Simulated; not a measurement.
**Ca2ZrSe4 in 7 trial structures**

Ca2ZrSe4 was placed in 7 structures, borrowed from other compounds or built from prototypes, and relaxed with PBEsol and then r2SCAN+rVV10, symmetry kept. Energies are static, from a final single point; gaps are the least over its mesh and special points. No spin polarisation and no zero-point or thermal terms; whether a cell exists isn't addressed.

```json
{"start": "K2PdCl4 type (No. 123)", "ends in": "P4/mmm", "volume (Å³/atom)": "27.04", "energy, r2SCAN+rVV10 (meV/atom)": "486", "gap, r2SCAN+rVV10 (eV)": "metal", "shaken (PBEsol)": "falls 424 meV"}
{"start": "Ti2NiS4 type (No. 12)", "ends in": "C2/m", "volume (Å³/atom)": "26.55", "energy, r2SCAN+rVV10 (meV/atom)": "107", "gap, r2SCAN+rVV10 (eV)": "0.91", "shaken (PBEsol)": "returns (7 atoms)"}
{"start": "Li2VF4 type (No. 139)", "ends in": "I4/mmm", "volume (Å³/atom)": "26.48", "energy, r2SCAN+rVV10 (meV/atom)": "112", "gap, r2SCAN+rVV10 (eV)": "0.45", "shaken (PBEsol)": "falls 17 meV"}
{"start": "Al2ZnS4 type (No. 82)", "ends in": "I-4", "volume (Å³/atom)": "34.22", "energy, r2SCAN+rVV10 (meV/atom)": "330", "gap, r2SCAN+rVV10 (eV)": "2.97", "shaken (PBEsol)": "returns (7 atoms)"}
{"start": "Li2MnBr4 type (No. 65)", "ends in": "Cmmm", "volume (Å³/atom)": "27.70", "energy, r2SCAN+rVV10 (meV/atom)": "0", "gap, r2SCAN+rVV10 (eV)": "1.35", "shaken (PBEsol)": "returns (7 atoms)"}
{"start": "Cu2HgI4 type (No. 121)", "ends in": "I-42m", "volume (Å³/atom)": "33.55", "energy, r2SCAN+rVV10 (meV/atom)": "306", "gap, r2SCAN+rVV10 (eV)": "2.67", "shaken (PBEsol)": "falls 204 meV"}
{"start": "K2MgH4 type (No. 139)", "ends in": "I4/mmm", "volume (Å³/atom)": "28.03", "energy, r2SCAN+rVV10 (meV/atom)": "295", "gap, r2SCAN+rVV10 (eV)": "metal", "shaken (PBEsol)": "falls 107 meV"}
```
Energies count from the lowest cell; the last column tells what a randomly displaced small cell does when relaxed without symmetry, which tests only the distortions that fit it.

Of the symmetric cells the lowest is the one started from Li2MnBr4 type (No. 65), which ends in Cmmm (No. 65), 107 meV an atom below the next (Ti2NiS4 type (No. 12)). With PBEsol some shaken cells land within 15 meV an atom of the lowest symmetric one. Other structures, not tried here, could lie lower.

The cells shaken are PBEsol's, whose volumes can differ from those tabled by ten per cent. The falls are PBEsol's, in meV an atom on the shaken cell's own mesh; a cell that falls isn't a minimum, and its place in the table may change once it distorts.

The cells in order of energy (the first three):
- Li2MnBr4 type (No. 65): Cmmm, 27.70 Å³ an atom. Ca is surrounded by 6 Se at 2.90–2.91 Å; Zr is surrounded by 6 Se at 2.71–2.73 Å; Se is surrounded by 2 Zr at 2.73 Å and 2 Ca at 2.91 Å; Se is surrounded by 1 Zr at 2.71 Å and 4 Ca at 2.90 Å.
- Ti2NiS4 type (No. 12): C2/m, 26.55 Å³ an atom. Ca has 6 Se at 2.84–3.07 Å; Zr has 6 Se at 2.62–2.75 Å; Se has 1 Zr at 2.62 Å and 3 Ca at 2.84–3.00 Å; Se has 2 Zr at 2.75 Å and 3 Ca at 2.96–3.07 Å.
- Li2VF4 type (No. 139): I4/mmm, 26.48 Å³ an atom. Ca has 6 Se at 2.82–2.93 Å; Zr has 6 Se at 2.66–2.81 Å; Se has 1 Zr at 2.66 Å and 4 Ca at 2.82 Å; Se has 2 Zr at 2.81 Å and 2 Ca at 2.93 Å.

The lowest symmetric cell:
```
CELL_PARAMETERS angstrom
4.19346 -5.79478 0.00000
4.19346 5.79478 0.00000
0.00000 0.00000 3.98971
ATOMIC_POSITIONS crystal
Ca 0.50000 0.00000 0.50000
Ca 0.00000 0.50000 0.50000
Zr 0.00000 0.00000 0.00000
Se 0.77712 0.77712 0.50000
Se 0.22288 0.22288 0.50000
Se 0.76574 0.23426 0.00000
Se 0.23426 0.76574 0.00000
```

The runs are scalar-relativistic, without spin-orbit coupling.

Wall times with 7 atoms in the input: r2SCAN+rVV10 single point (7 runs), 22 to 48 s each; PBEsol relaxation (14 runs), 27 s to 11 min each; r2SCAN+rVV10 relaxation (7 runs), 50 s to 3.6 min each. They ran on 4 threads of Arm Neoverse V1 or Arm Neoverse V2. Launch command: `dft run input.yaml --threads 4 --pin off --max-ram 4608MiB --backend cpu --events-out ev --progress --plain --runs-dir out`. The times give a sense of scale, and aren't a controlled comparison. The hosts were shared, and the program was a development build.
